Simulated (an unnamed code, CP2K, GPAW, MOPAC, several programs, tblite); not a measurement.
# SiS2: cheap methods against density-functional theory, part 2 of 2

Aim: run SiS2 through methods of unlike cost and see what each gets.

Several programs; a static lattice, no spin polarisation.

### Step 6. PBE/SZV (small basis, CP2K 2026.2)

The input, run.inp:

```
&GLOBAL
 PROJECT run
 RUN_TYPE ENERGY_FORCE
 PRINT_LEVEL LOW
&END GLOBAL
&FORCE_EVAL
 METHOD QS
 STRESS_TENSOR ANALYTICAL
 &DFT
  BASIS_SET_FILE_NAME BASIS_MOLOPT
  POTENTIAL_FILE_NAME GTH_POTENTIALS
  &QS
   EXTRAPOLATION USE_GUESS
  &END QS
  &MGRID
   CUTOFF 350
   REL_CUTOFF 50
  &END MGRID
  &XC
   &XC_FUNCTIONAL PBE
   &END XC_FUNCTIONAL
  &END XC
  &KPOINTS
   SCHEME MONKHORST-PACK 5 5 5
   SYMMETRY F
   FULL_GRID F
  &END KPOINTS
  &SCF
   ADDED_MOS 9
   EPS_SCF 1e-6
   MAX_SCF 80
   &DIAGONALIZATION
   &END DIAGONALIZATION
   &MIXING
    METHOD BROYDEN_MIXING
    ALPHA 0.3
   &END MIXING
   &SMEAR
    METHOD FERMI_DIRAC
    ELECTRONIC_TEMPERATURE [K] 232
   &END SMEAR
   &PRINT
    &ITERATION_INFO
    &END ITERATION_INFO
   &END PRINT
  &END SCF
  &PRINT
   &BAND_STRUCTURE
    FILE_NAME bands.bs
    ADDED_MOS 6
    &KPOINT_SET
     UNITS B_VECTOR
     SPECIAL_POINT 0.00000000 0.00000000 0.00000000
     NPOINTS 0
    &END KPOINT_SET
    &KPOINT_SET
     UNITS B_VECTOR
     SPECIAL_POINT 0.50000000 0.00000000 0.00000000
     NPOINTS 0
    &END KPOINT_SET
    &KPOINT_SET
     UNITS B_VECTOR
     SPECIAL_POINT 0.33333333 0.33333333 0.00000000
     NPOINTS 0
    &END KPOINT_SET
    &KPOINT_SET
     UNITS B_VECTOR
     SPECIAL_POINT 0.00000000 0.00000000 0.50000000
     NPOINTS 0
    &END KPOINT_SET
    &KPOINT_SET
     UNITS B_VECTOR
     SPECIAL_POINT 0.50000000 0.00000000 0.50000000
     NPOINTS 0
    &END KPOINT_SET
    &KPOINT_SET
     UNITS B_VECTOR
     SPECIAL_POINT 0.33333333 0.33333333 0.50000000
     NPOINTS 0
    &END KPOINT_SET
    &KPOINT_SET
     UNITS B_VECTOR
     SPECIAL_POINT 0.00000000 0.14583300 -0.07291700
     NPOINTS 0
    &END KPOINT_SET
    &KPOINT_SET
     UNITS B_VECTOR
     SPECIAL_POINT 0.00000000 0.48437500 0.20572900
     NPOINTS 0
    &END KPOINT_SET
    &KPOINT_SET
     UNITS B_VECTOR
     SPECIAL_POINT 0.25000000 0.00000000 0.00000000
     NPOINTS 0
    &END KPOINT_SET
    &KPOINT_SET
     UNITS B_VECTOR
     SPECIAL_POINT 0.00000000 0.25000000 0.00000000
     NPOINTS 0
    &END KPOINT_SET
    &KPOINT_SET
     UNITS B_VECTOR
     SPECIAL_POINT 0.00000000 0.00000000 0.25000000
     NPOINTS 0
    &END KPOINT_SET
    &KPOINT_SET
     UNITS B_VECTOR
     SPECIAL_POINT 0.25000000 0.25000000 0.00000000
     NPOINTS 0
    &END KPOINT_SET
    &KPOINT_SET
     UNITS B_VECTOR
     SPECIAL_POINT 0.25000000 0.00000000 0.25000000
     NPOINTS 0
    &END KPOINT_SET
    &KPOINT_SET
     UNITS B_VECTOR
     SPECIAL_POINT 0.00000000 0.25000000 0.25000000
     NPOINTS 0
    &END KPOINT_SET
    &KPOINT_SET
     UNITS B_VECTOR
     SPECIAL_POINT 0.25000000 0.25000000 0.25000000
     NPOINTS 0
    &END KPOINT_SET
   &END BAND_STRUCTURE
  &END PRINT
 &END DFT
 &SUBSYS
  &CELL
   A 3.28113772 0.00000000 0.00000000
   B -1.64056886 2.84154862 0.00000000
   C 0.00000000 0.00000000 5.89253711
  &END CELL
  &COORD
   SCALED
   Si 0.00000000 -0.00000000 0.00000000
   S 0.33333333 0.66666667 0.22288939
   S 0.66666667 0.33333333 0.77711061
  &END COORD
  &KIND Si
   BASIS_SET SZV-MOLOPT-SR-GTH
   POTENTIAL GTH-PBE
  &END KIND
  &KIND S
   BASIS_SET SZV-MOLOPT-SR-GTH
   POTENTIAL GTH-PBE
  &END KIND
 &END SUBSYS
 &PRINT
  &STRESS_TENSOR
  &END STRESS_TENSOR
  &FORCES
  &END FORCES
 &END PRINT
&END FORCE_EVAL
```

The run is started by

```bash
$ cp2k.psmp -i run.inp
```

The log of the run, shortened:

```text
[...]
 CP2K| version string:                                       CP2K version 2026.2
[...]
                             - Atoms:                                          3
[...]
                             - Spherical basis functions:                     12
[...]
 Number of electrons:                                                         16
[...]
     1 NoMix/Diag. 0.30E+00     0.75152179       -24.0053500694 -2.40E+01
[...]
    11 Broy./Diag. 0.30E+00     0.00000061       -24.0391634357  2.39E-06
  *** SCF run converged in    11 steps ***
[...]
  Overlap energy of the core charge distribution:               0.00000000002642
  Self energy of the core charge distribution:                -58.61709958937729
  Core Hamiltonian energy:                                     15.17130547496717
  Hartree energy:                                              25.51325044498096
  Exchange-correlation energy:                                 -6.10661976627410
  Electronic entropic energy:                                  -0.00000000000000
  Fermi energy:                                                 0.30504406130375
  Total energy:                                               -24.03916343567684
  Total energy (extrapolated to T->0):                        -24.03916343567684
[...]
 ENERGY| Total FORCE_EVAL ( QS ) energy [hartree]            -24.039156965411919
 FORCES| Atomic forces [hartree/bohr]
 FORCES|   Atom     x               y               z               |f|
 FORCES|      1  3.52782432E-16 -6.16927283E-10 -1.79281226E-08   1.79387340E-08
 FORCES|      2  3.69023221E-09  7.47874325E-07  2.53959926E-02   2.53959926E-02
 FORCES|      3 -3.69022399E-09 -7.47257424E-07 -2.53959746E-02   2.53959746E-02
 FORCES| Sum     8.56667751E-15 -2.62389389E-14  6.44635734E-12
 FORCES| Total atomic force                                       6.44641643E-12
 STRESS| Analytical stress tensor [bar]
 STRESS|                        x                   y                   z
 STRESS|      x        2.23753536744E+05   4.63503984435E-03   1.39810562725E-02
 STRESS|      y        4.63503984435E-03   2.23750899347E+05   2.88139155105E+00
 STRESS|      z        1.39810562725E-02   2.88139155105E+00   1.13372236473E+05
 STRESS| 1/3 Trace                                             1.86958890855E+05
 STRESS| Determinant                                           5.67598726156E+15
[...]
```

Gap 2.95 eV; pressure 18.7 GPa.

Further single points at scaled volumes (the reference cell, shape and fractional coordinates held; logs not shown):

| volume (Å³/atom) | energy (meV/atom, from the lowest) |
| --- | --- |
| 16.12 | 560.0 |
| 17.21 | 314.5 |
| 18.31 | 152.1 |
| 19.41 | 52.3 |
| 20.51 | 0.0 |

The lowest point lies at the end of the range, so no fit is made.

### Step 7. coarse PBE (low cutoff and mesh, the unnamed code)

The input, input.yaml:

```yaml
crystal:
  lattice:
    - [3.2811377185, 0.0, 0.0]
    - [-1.6405688592, 2.8415486175, 0.0]
    - [0.0, 0.0, 5.8925371097]
  atoms:
    - { symbol: Si, position: [0.0, 0.0, 0.0] }
    - { symbol: S, position: [0.3333333333, 0.6666666667, 0.2228893851] }
    - { symbol: S, position: [0.6666666667, 0.3333333333, 0.7771106149] }
kpoints:
  mp_grid: { grid: [6, 6, 2] }
  band_path:
    path:
      - [0.0, 0.0, 0.0]
      - [0.5, 0.0, 0.0]
      - [0.3333333333, 0.3333333333, 0.0]
      - [0.0, 0.0, 0.5]
      - [0.5, 0.0, 0.5]
      - [0.3333333333, 0.3333333333, 0.5]
      - [0.0, 0.145833, -0.072917]
      - [0.0, 0.484375, 0.205729]
    npoints: 1
hamiltonian:
  xc: pbe
scf:
  occupations: { method: fermi_dirac, width: 0.02 }
  n_extra_bands: 4
output:
  forces: true
  stress: true
  eigenvalues: true
basis:
  ecutwfc: 260
```

The run is started by

```bash
$ dft run input.yaml --threads 2 --pin off --max-ram 2764MiB --backend cpu --events-out ev --progress --plain --runs-dir out
```

The log of the run, shortened:

```text
Warning: basis.ecutwfc = 260 eV is below the records' recommended 420 eV, and the density's cutoff is lower with it unless basis.ecutrho_ratio is high enough to keep the records' density cutoff: compare with a run at a higher cutoff
Warning: RAYON_NUM_THREADS=2 ignored (pool sized by the plan → 2); use --threads N
scf.n_extra_bands = 4 over 8 filled bands (N_el = 16.0): the run solves 12 bands
[...]
Pseudopotentials: kind: paw
Pseudopotential: Si, paw, valence charge 4, recommended cutoff 420 eV (normal), Si.paw
Pseudopotential: S, paw, valence charge 6, recommended cutoff 420 eV (normal), S.paw
Functional definition: PBE
[...]
Crystal: 3 atoms, lattice volume = 54.939 Å³
Basis set: ecut = 260 eV, 537 PW (Γ), exchange–correlation on 36×36×64 points (8 copies of the dense FFT grid, shifted against one another)
Bands: 12, of which v1, the nominal top of the filled ones, is band 8 counted from 1 (7 counted from 0)
Symmetry: 12 space group operations
Space group: P-3m1 (ITA 164), of the structure as read, at distance tolerance 3.8e-5 Å
k-points: 14 of 72
[...]
SCF iter   1: F=—  HF=-2441.389657 eV  |F-HF|=—  |Δ(HF+E_count)|=         —  Δρ=3.11e-3  dr2=2.41e-3  ethr=1.77e-3  ⟨swp⟩=6.4  Hψ=1233  notcnv=0
[...]
SCF iter   6: F=-2441.389826 eV  HF=-2441.389826 eV  |F-HF|=5.12e-8  |Δ(HF+E_count)|=   2.51e-6  Δρ=1.35e-5  dr2=3.54e-8  ethr=6.25e-10  ⟨swp⟩=5.1  Hψ=975  notcnv=0
[...]
NSCF: frozen V_eff on 8 k-points
SCF converged after 6 iterations
Free energy (F): -2441.389826 eV
[...]
E sigma→0 (E₀):  -2441.389826 eV
Fermi energy:    6.723915 eV
[...]
--- Forces (eV/Å), atoms counted from 1 ---
  atom   1  Si     0.00000000     0.00000000     0.00000000
  atom   2  S      0.00000000     0.00000000     0.14808477
  atom   3  S     -0.00000000    -0.00000000    -0.14808477
[...]
--- Stress (GPa, compression-positive) ---
        2.583134       0.000000      -0.000000
        0.000000       2.583134       0.000000
       -0.000000       0.000000       3.017520
  P = ⅓ Tr σ = 2.7279 GPa (27.279 kbar)
--- Band table (eV; the first three rows and the last of 14) ---
  k-point 0: bands = ["-9.4040", "-6.5748", "0.0284", "5.5037", "5.5037", "5.6144", "5.6144", "5.8769", "9.8357", "10.5761", "11.3169", "11.3169"]
[...]
```

Run time: 0.68 s. Hardware: 2 threads of Arm Neoverse N1, shared host; peak memory 0.24 GiB.

Gap 1.37 eV; pressure 2.7 GPa.

Further single points at scaled volumes (the reference cell, shape and fractional coordinates held; logs not shown):

| volume (Å³/atom) | energy (meV/atom, from the lowest) |
| --- | --- |
| 16.85 | 73.6 |
| 17.58 | 26.9 |
| 18.31 | 3.3 |
| 19.05 | 0.0 |
| 19.78 | 12.9 |
| 20.51 | 37.5 |

A third-order Birch-Murnaghan fit gives V₀ = 18.82 Å³ an atom and B₀ = 94 GPa, with shape and fractional coordinates held. In a layered crystal such scaling stretches the stiff bonds within the layers too, so it hides the weak binding between them.

### Step 8. r2SCAN (plane waves, the unnamed code)

input.yaml, as its differences from that of step 7:

```diff
@@ -10,3 +10,3 @@
 kpoints:
-  mp_grid: { grid: [6, 6, 2] }
+  mp_grid: { grid: [12, 12, 4] }
   band_path:
@@ -23,5 +23,5 @@
 hamiltonian:
-  xc: pbe
+  xc: r2scan
 scf:
-  occupations: { method: fermi_dirac, width: 0.02 }
+  occupations: { method: fixed }
   n_extra_bands: 4
@@ -31,3 +31 @@
   eigenvalues: true
-basis:
-  ecutwfc: 260
```

The run is started by

```bash
$ dft run input.yaml --threads 2 --pin off --max-ram 2764MiB --backend cpu --events-out ev --progress --plain --runs-dir out
```

The log of the run:

```text
Warning: RAYON_NUM_THREADS=2 ignored (pool sized by the plan → 2); use --threads N
scf.n_extra_bands = 4 over 8 filled bands (N_el = 16.0): the run solves 12 bands
Engine: dft, aarch64-unknown-linux-gnu
Pseudopotentials: kind: paw
Pseudopotential: Si, paw, valence charge 4, recommended cutoff 500 eV (meta_gga), Si.paw
Pseudopotential: S, paw, valence charge 6, recommended cutoff 500 eV (meta_gga), S.paw
Functional definition: r2SCAN
  parameter k0 = 0.174
  parameter k1 = 0.065
  parameter a1 = 4.9479
  exchange = r2scan_x(k0 = k0, k1 = k1, a1 = a1)
  correlation = r2scan_c
Crystal: 3 atoms, lattice volume = 54.939 Å³
Basis set: ecut = 500 eV, 1359 PW (Γ), exchange–correlation on 96×96×180 points (64 copies of the dense FFT grid, shifted against one another)
Bands: 12, of which v1, the nominal top of the filled ones, is band 8 counted from 1 (7 counted from 0)
Symmetry: 12 space group operations
Space group: P-3m1 (ITA 164), of the structure as read, at distance tolerance 3.8e-5 Å
k-points: 69 of 576
Non-local potential: Si, projectors of the file, l = 0: 2, l = 1: 2, l = 2: 2
Non-local potential: S, projectors of the file, l = 0: 2, l = 1: 2, l = 2: 2
PAW form: soft (Blöchl's): semilocal exchange-correlation on the pseudo side does not see the compensation charge
PAW frozen core: Si, regenerated for the run's functional (the file was generated under x = pbe(κ = 0.804, μ = 0.2195149727645171), c = pbe(β = 0.06672455060314922))
PAW frozen core: S, regenerated for the run's functional (the file was generated under x = pbe(κ = 0.804, μ = 0.2195149727645171), c = pbe(β = 0.06672455060314922))
PAW one-centre angular grid: Si, 302 points (default); XC on 160 Gauss nodes
PAW one-centre angular grid: S, 302 points (default); XC on 160 Gauss nodes
Initial density: superposition of atomic densities (neutral atoms: chi_scale 0, normalization atom), corrected by the library's trained network
Initial wavefunctions: pseudopotential atomic-orbital guess
Functional: x = r2scan, c = r2scan; τ floored in thin density (d = 2e-4 eV/Å³)
SCF iter   1: F=—  HF=-2452.515655 eV  |F-HF|=—  |Δ(HF+E_count)|=         —  Δρ=6.04e-3  dr2=2.80e-2  dr2_τ=3.67e-2  ethr=1.77e-3  ⟨swp⟩=5.4  Hψ=5144  notcnv=0  defer=126
preconditioner: auto → none  [insulator: Δε(μ)=1.727 eV  Ē_g=11.674 eV  n_scr=10 (ndim 8)  ℏωp=20.0 eV  f_vac=0.010  ε∞_Penn≈3.9]
SCF iter   2: F=—  HF=-2452.576978 eV  |F-HF|=—  |Δ(HF+E_count)|=   6.13e-2  Δρ=3.87e-3  dr2=1.03e-2  dr2_τ=2.32e-4  ethr=1.75e-4  ⟨swp⟩=2.7  Hψ=2140  notcnv=0  defer=134
SCF iter   3: F=—  HF=-2452.575123 eV  |F-HF|=—  |Δ(HF+E_count)|=   1.86e-3  Δρ=2.05e-3  dr2=1.90e-3  dr2_τ=4.01e-5  ethr=6.45e-5  ⟨swp⟩=2.2  Hψ=1323  notcnv=0  defer=133
SCF iter   4: F=—  HF=-2452.574946 eV  |F-HF|=—  |Δ(HF+E_count)|=   1.77e-4  Δρ=6.97e-4  dr2=2.05e-4  dr2_τ=3.92e-6  ethr=1.19e-5  ⟨swp⟩=3.0  Hψ=1391  notcnv=0  defer=135
SCF iter   5: F=—  HF=-2452.574964 eV  |F-HF|=—  |Δ(HF+E_count)|=   1.81e-5  Δρ=1.45e-4  dr2=7.64e-6  dr2_τ=2.66e-7  ethr=1.28e-6  ⟨swp⟩=2.8  Hψ=1420  notcnv=0  defer=124
SCF iter   6: F=—  HF=-2452.574969 eV  |F-HF|=—  |Δ(HF+E_count)|=   4.75e-6  Δρ=2.52e-5  dr2=1.51e-7  dr2_τ=4.37e-9  ethr=4.77e-8  ⟨swp⟩=2.8  Hψ=1318  notcnv=0  defer=6
SCF iter   7: F=-2452.574969 eV  HF=-2452.574969 eV  |F-HF|=1.90e-9  |Δ(HF+E_count)|=   2.33e-7  Δρ=2.37e-6  dr2=1.83e-9  dr2_τ=1.32e-10  ethr=6.25e-10  ⟨swp⟩=7.6  Hψ=5365  notcnv=0
SCF 1 converged in 7 iterations: F = -2452.574969 eV  dr2 = 1.83e-9
NSCF: frozen V_eff on 8 k-points
SCF converged after 7 iterations
Free energy (F): -2452.574969 eV
Harris-Foulkes:  -2452.574969 eV  (|F-HF|=1.90e-9)
Internal energy: -2452.574969 eV  (E = F + TS)
E sigma→0 (E₀):  -2452.574969 eV
Fermi energy:    5.771759 eV
--- Per-component energies (eV) ---
  E_band       = -0.036249
  E_kinetic    = 259.681714
  E_local      = -315.422853  (includes V_loc(G=0)·N_el)
  E_nonlocal   = 78.942276
  E_hartree    = 110.052559
  E_xc         = -236.835675
  E_vxc        = -242.016462  (∫ρ·V_xc dr)
  E_paw        = -1738.248435  (= ΣΔE_a)
  E_vpaw       = -12.566173  (= ΣTr[D̂ρ^β])
  E_aug_tail   = 0.000006  (compensation charges beyond the density's cutoff)
  E_vtau       = 11.239840  (kinetic-family band-sum trace: ∫τ·v_τ [+ j·A + Jᵃ·Aᵃ] dr)
  E_ewald      = -610.448594
  E_core_change = -0.295966  (= ΣΔE_core)
  E_smearing   = -0.000000  (= −TS)
  E_closure    = 0.000000  (closes the sum)
  Σ components = -2452.574969   (vs F -2452.574969, Δ=0.00e0)
--- Forces (eV/Å), atoms counted from 1 ---
  atom   1  Si     0.00000000     0.00000000     0.00000000
  atom   2  S      0.00000000     0.00000000    -0.05803284
  atom   3  S     -0.00000000    -0.00000000     0.05803284
  max |Σ_I F_I| component: 1.85e-17 eV/Å
--- Stress (GPa, compression-positive) ---
        0.729581       0.000000      -0.000000
        0.000000       0.729581       0.000000
       -0.000000       0.000000       0.782930
  P = ⅓ Tr σ = 0.7474 GPa (7.474 kbar)
--- Band table (eV; the first three rows and the last of 69) ---
  k-point 0: bands = ["-10.3245", "-7.3822", "-0.3693", "5.2378", "5.2378", "5.3660", "5.3660", "5.6380", "10.2302", "10.8891", "11.4894", "11.4894"]
  k-point 1: bands = ["-10.2850", "-7.5059", "0.1112", "4.7185", "5.2565", "5.2565", "5.3569", "5.3569", "10.5081", "10.9108", "11.4084", "11.4084"]
  k-point 2: bands = ["-10.2430", "-7.6276", "0.7597", "3.7357", "5.2811", "5.2811", "5.3419", "5.3419", "10.6683", "10.9327", "11.3313", "11.3313"]
  k-point 68: bands = ["-6.6248", "-6.6248", "-2.6479", "0.5868", "0.5868", "1.1021", "5.0106", "5.0106", "9.8658", "12.1647", "12.1647", "13.5048"]
```

It took 8 s on 2 threads of Arm Neoverse N1, shared host; peak memory 0.44 GiB.

Gap 1.73 eV; pressure 0.7 GPa.

### Step 9. All methods side by side

Run the same way but not shown above: PM7, PBE/single-zeta, GLLB-SC, PBE.

Gap and time are those of the single point on the reference cell; the volume comes from each method's relaxation, or else from its energy curve; the modulus is at fixed shape. Times are rough (shared host). GLLB-SC's gap includes its derivative discontinuity.

| method | kind | gap (eV) | volume (Å³/atom) | B₀ (GPa) | atoms computed | CPU time |
| --- | --- | --- | --- | --- | --- | --- |
| PM6 | semi-empirical | 5.50 | – | – | 54 | – |
| PM7 | semi-empirical | 5.40 | 18.88 | 149 | 54 | – |
| GFN1-xTB (tblite) | tight binding | 4.79 | 18.43 | 118 | 54 | – |
| GFN2-xTB (tblite) | tight binding | 3.16 | 18.11 | 73 | 54 | – |
| PBE/DZVP | small basis | 1.40 | 18.73 | 94 | 3 | – |
| PBE/single-zeta | small basis | 1.75 | – | – | 3 | – |
| PBE/SZV | small basis | 2.95 | – | – | 3 | – |
| coarse PBE | low cutoff and mesh | 1.37 | 18.82 | 94 | 3 | 1.2 s |
| GLLB-SC | model potential | 2.57 | – | – | 3 | – |
| PBE | plane waves | 1.37 | – | – | 3 | 5.6 s |
| r2SCAN | plane waves | 1.73 | – | – | 3 | 16 s |

### Step 10. Outcome

What follows sums up all 2 parts.

```
                                      quantity                                       value
                                        r2SCAN                                 gap 1.73 eV
gap: nearest and farthest of the other methods  PBE/single-zeta (+0.02 eV), PM6 (+3.77 eV)
```

Among the 9 methods compared for the gap (full PBE left aside), PBE/single-zeta is nearest to r2SCAN and PM6 farthest. A minimal basis or a coarse cutoff and mesh shifts results by its own error, so closeness to r2SCAN can be chance. Cluster runs see only the k-points that fold onto the zone centre, so their gaps can miss the band edges. GLLB-SC is compared with its derivative discontinuity added. No r2SCAN modulus is at hand, so moduli aren't ranked. r2SCAN is a yardstick, not the truth: it usually gives gaps below the measured ones.
